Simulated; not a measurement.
Computed with DFT PBE, scalar-relativistic, plane waves, PAW. All cells share a 420 eV cutoff and Γ-centred k meshes spaced at most about 0.3 Å⁻¹ (about 0.25 or finer for metals, 2π included). No spin polarisation.

These are static total energies at zero pressure.

Two forms of MgZr₄N₂ were relaxed alike.

A.

```yaml
crystal:
  lattice:
    - [-1.63589, 1.63589, 10.98135]
    - [1.63589, -1.63589, 10.98135]
    - [1.63589, 1.63589, -10.98135]
  atoms:
    - { symbol: Mg, position: [0.00000, 0.00000, 0.00000] }
    - { symbol: Zr, position: [0.79899, 0.79899, 0.00000] }
    - { symbol: Zr, position: [0.59632, 0.59632, 0.00000] }
    - { symbol: Zr, position: [0.20101, 0.20101, 0.00000] }
    - { symbol: Zr, position: [0.40368, 0.40368, 0.00000] }
    - { symbol: N, position: [0.69617, 0.69617, 0.00000] }
    - { symbol: N, position: [0.30383, 0.30383, 0.00000] }
```

B.

```yaml
crystal:
  lattice:
    - [3.28464, 0.00000, 0.00000]
    - [-1.64232, 2.84459, 0.00000]
    - [0.00000, 0.00000, 26.03368]
  atoms:
    - { symbol: Mg, position: [0.66667, 0.33333, 0.75000] }
    - { symbol: Mg, position: [0.33333, 0.66667, 0.25000] }
    - { symbol: Zr, position: [0.00000, 0.00000, 0.85217] }
    - { symbol: Zr, position: [0.66667, 0.33333, 0.94765] }
    - { symbol: Zr, position: [0.00000, 0.00000, 0.14783] }
    - { symbol: Zr, position: [0.33333, 0.66667, 0.05235] }
    - { symbol: Zr, position: [0.00000, 0.00000, 0.64783] }
    - { symbol: Zr, position: [0.66667, 0.33333, 0.55235] }
    - { symbol: Zr, position: [0.00000, 0.00000, 0.35217] }
    - { symbol: Zr, position: [0.33333, 0.66667, 0.44765] }
    - { symbol: N, position: [0.33333, 0.66667, 0.89734] }
    - { symbol: N, position: [0.66667, 0.33333, 0.10266] }
    - { symbol: N, position: [0.33333, 0.66667, 0.60266] }
    - { symbol: N, position: [0.66667, 0.33333, 0.39734] }
```

Task: Which form is favoured at zero pressure, and by what margin per atom?

Result: B is lower, by 17 meV/atom. A has space group I4/mmm (No. 139), 16.8 Å³/atom and no gap on its mesh; B has space group P6_3/mmc (No. 194), 17.4 Å³/atom and no gap. The lower one is the more open, so pressure narrows the difference. In A, Mg has 8 Zr at 3.13 Å and 4 Mg at 3.27 Å; around Zr on its first site lie 5 N at 2.26–2.32 Å and 12 Zr at 3.16–3.27 Å; N is surrounded by 6 Zr at 2.19–2.32 Å; 1 more site not described. In B, Mg has 6 Zr at 3.27 Å and 6 Mg at 3.28 Å; Zr on its first site is surrounded by 3 N at 2.23 Å, 9 Zr at 3.13–3.28 Å and 3 Mg at 3.27 Å; around N lie 6 Zr at 2.23–2.30 Å; 1 more site not described. Both come from invented guesses.

The k mesh leaves some 4 meV/atom of noise in the energy of each metallic cell. Cells relaxed within their symmetry can be saddle points.
